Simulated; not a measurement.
**How far is this Cd2HgSe3 from the hull?**

Computed with DFT PBE, scalar-relativistic, plane waves, PAW. Settings: cutoff 420 eV, Γ-centred meshes spaced at most about 0.3 Å⁻¹, and about 0.25 Å⁻¹ or finer for metals (2π included), Gaussian smearing. No spin polarisation.

Energies over the elements count from the elements' standard structures at the same level, with no fitted energy shifts. The references include crystalline Hg.

These are static total energies at zero pressure. The k mesh leaves some 4 meV/atom of noise in the energy of each metallic cell. Spin–orbit coupling, which can matter for Hg, is left out. The reference form of Se is held partly by dispersion forces, which this level lacks.

The competitors are the elements and 9 reference phases of this chemical system (from databases or known types, among them Cd2Hg, Cd3Hg, CdHg, CdHg2, CdHg3, CdHgSe2, CdSe, CdSe2), relaxed at the same level; other known phases may be missing.

The candidate was reached from: Cd and Hg ordered on zinc blende sites.

```xyz
6
Lattice="4.3990 0.0000 0.0000 -2.1995 3.8096 0.0000 0.0000 0.0000 10.7576" Properties=species:S:1:pos:R:3 pbc="T T T"
Cd    0.0000    0.0000    0.0159
Cd    2.1995    1.2699    3.5826
Hg    0.0000    2.5397    7.1660
Se    2.1995    1.2699    0.8942
Se    0.0000    2.5397    4.4584
Se    0.0000    0.0000    8.0875
```

Problem. Where does it stand against these competitors?

Solution. Too close to call. Its formation energy is -0.492 eV/atom. The lowest competing mixture at this composition is this:

| phase | space group | source | share of atoms | ΔE_f (eV/atom) |
| --- | --- | --- | --- | --- |
| CdSe | F-43m (No. 216) | Materials Project | 0.6667 | -0.633 |
| HgSe | F-43m (No. 216) | COD | 0.3333 | -0.219 |

The mixture lies at -0.495 eV/atom, and the candidate lies level with it within the noise. The candidate matches no cell in the subsets of the Crystallography Open Database and the Materials Project at hand. Checks: phonons real on a 2×2×1 q mesh, imaginary between its points (to 11i cm⁻¹, which can come from the interpolation).
